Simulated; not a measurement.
Input

```yaml
crystal:
  lattice:
    - [3.4689144985, 0.0, 0.0]
    - [0.0, 3.4689144985, 0.0]
    - [0.0, 0.0, 3.4689144985]
  atoms:
    - { symbol: Tl, position: [0.0, 0.0, 0.0] }
hamiltonian:
  xc: blyp
  pseudopotentials:
    kind: paw
    paw:
      Tl: "pseudopotentials/Tl.paw"
basis:
  ecutwfc: 420
  fft_grid_basis: typed
kpoints:
  mp_grid: { grid: [11, 11, 11], shift: [0, 0, 0] }
magnetization:
  spin_polarized: false
scf:
  occupations: { method: fermi_dirac, width: 0.1 }
  lower_state_search: "off"
output:
  stress: true
```

Terminal output

```
Engine: dft, aarch64-unknown-linux-gnu
Pseudopotentials: kind: paw
Pseudopotential: Tl, paw, valence charge 13, recommended cutoff 420 eV (normal) 
Functional definition: BLYP
  parameter beta = 0.0042
  parameter a = 0.04918
  parameter b = 0.132
  parameter c = 0.2533
  parameter d = 0.349
  exchange = b88_x(beta = beta)
  correlation = lyp_c(a = a, b = b, c = c, d = d)
Crystal: 1 atoms, lattice volume = 41.743 Å³
Basis set: ecut = 420 eV, 799 PW (Γ), exchange–correlation on 48×48×48 points (8 copies of the dense FFT grid, shifted against one another)
Bands: 11, of which v1, the nominal top of the filled ones, is band 7 counted from 1 (6 counted from 0)
Symmetry: 48 space group operations
Space group: Pm-3m (ITA 221), of the structure as read, at distance tolerance 3.5e-5 Å
k-points: 56 of 1331
Non-local potential: Tl, projectors of the file, l = 0: 2, l = 1: 2, l = 2: 2, l = 3: 1
PAW form: soft (Blöchl's): semilocal exchange-correlation on the pseudo side does not see the compensation charge
PAW frozen core: Tl, regenerated for the run's functional, and the local potential with it (the file was generated under x = pbe(κ = 0.804, μ = 0.2195149727645171), c = pbe(β = 0.06672455060314922))
PAW one-centre angular grid: Tl, 590 points (default); XC on 64 Gauss nodes
Initial density: superposition of atomic densities (neutral atoms: chi_scale 0, normalization atom), corrected by the library's trained network
Initial wavefunctions: pseudopotential atomic-orbital guess
Functional: x = b88, c = lyp
SCF iter   1: F=—  HF=-11471.986061 eV  |F-HF|=—  |Δ(HF+E_count)|=         —  Δρ=4.48e-3  dr2=6.20e-3  ethr=1.77e-3  ⟨swp⟩=5.7  Hψ=3910  notcnv=0
SCF iter   2: F=—  HF=-11471.985616 eV  |F-HF|=—  |Δ(HF+E_count)|=   4.45e-4  Δρ=2.98e-3  dr2=3.48e-3  ethr=4.77e-5  ⟨swp⟩=2.0  Hψ=1465  notcnv=0
SCF iter   3: F=—  HF=-11471.984153 eV  |F-HF|=—  |Δ(HF+E_count)|=   1.46e-3  Δρ=4.40e-4  dr2=1.02e-4  ethr=2.67e-5  ⟨swp⟩=2.0  Hψ=944  notcnv=0
SCF iter   4: F=—  HF=-11471.984189 eV  |F-HF|=—  |Δ(HF+E_count)|=   3.61e-5  Δρ=7.63e-5  dr2=4.80e-6  ethr=7.85e-7  ⟨swp⟩=2.6  Hψ=948  notcnv=0
SCF iter   5: F=—  HF=-11471.984204 eV  |F-HF|=—  |Δ(HF+E_count)|=   1.48e-5  Δρ=1.75e-5  dr2=9.84e-8  ethr=3.69e-8  ⟨swp⟩=2.6  Hψ=946  notcnv=0
SCF iter   6: F=-11471.984204 eV  HF=-11471.984204 eV  |F-HF|=3.47e-10  |Δ(HF+E_count)|=   1.04e-7  Δρ=2.91e-6  dr2=3.12e-9  ethr=7.57e-10  ⟨swp⟩=2.4  Hψ=2229  notcnv=0
SCF 1 converged in 6 iterations: F = -11471.984204 eV  dr2 = 3.12e-9
SCF converged after 6 iterations
Free energy (F): -11471.984204 eV
Harris-Foulkes:  -11471.984204 eV  (|F-HF|=3.47e-10)
Internal energy: -11471.958768 eV  (E = F + TS)
E sigma→0 (E₀):  -11471.971486 eV
Entropy (-TS):   -0.025436 eV (-25.436 meV/atom)
Fermi energy:    6.522033 eV
--- Per-component energies (eV) ---
  E_band       = -43.827248
  E_kinetic    = 331.602854
  E_local      = -1121.919391  (includes V_loc(G=0)·N_el)
  E_nonlocal   = 315.458906
  E_hartree    = 419.351183
  E_xc         = -227.305427
  E_vxc        = -138.041306  (∫ρ·V_xc dr)
  E_paw        = -10193.780690  (= ΣΔE_a)
  E_vpaw       = -269.632190  (= ΣTr[D̂ρ^β])
  E_aug_tail   = 0.000030  (compensation charges beyond the density's cutoff)
  E_ewald      = -995.221582
  E_core_change = -0.144651  (= ΣΔE_core)
  E_smearing   = -0.025436  (= −TS)
  E_closure    = -0.000000  (closes the sum)
  Σ components = -11471.984204   (vs F -11471.984204, Δ=0.00e0)
--- Stress (GPa, compression-positive) ---
       -0.939654       0.000000       0.000000
       -0.000000      -0.939654      -0.000000
        0.000000      -0.000000      -0.939654
  P = ⅓ Tr σ = -0.9397 GPa (-9.397 kbar)
```

The BLYP equation of state behind this needed 0.85 s on 2 threads (processor not recorded). The program was a development build.
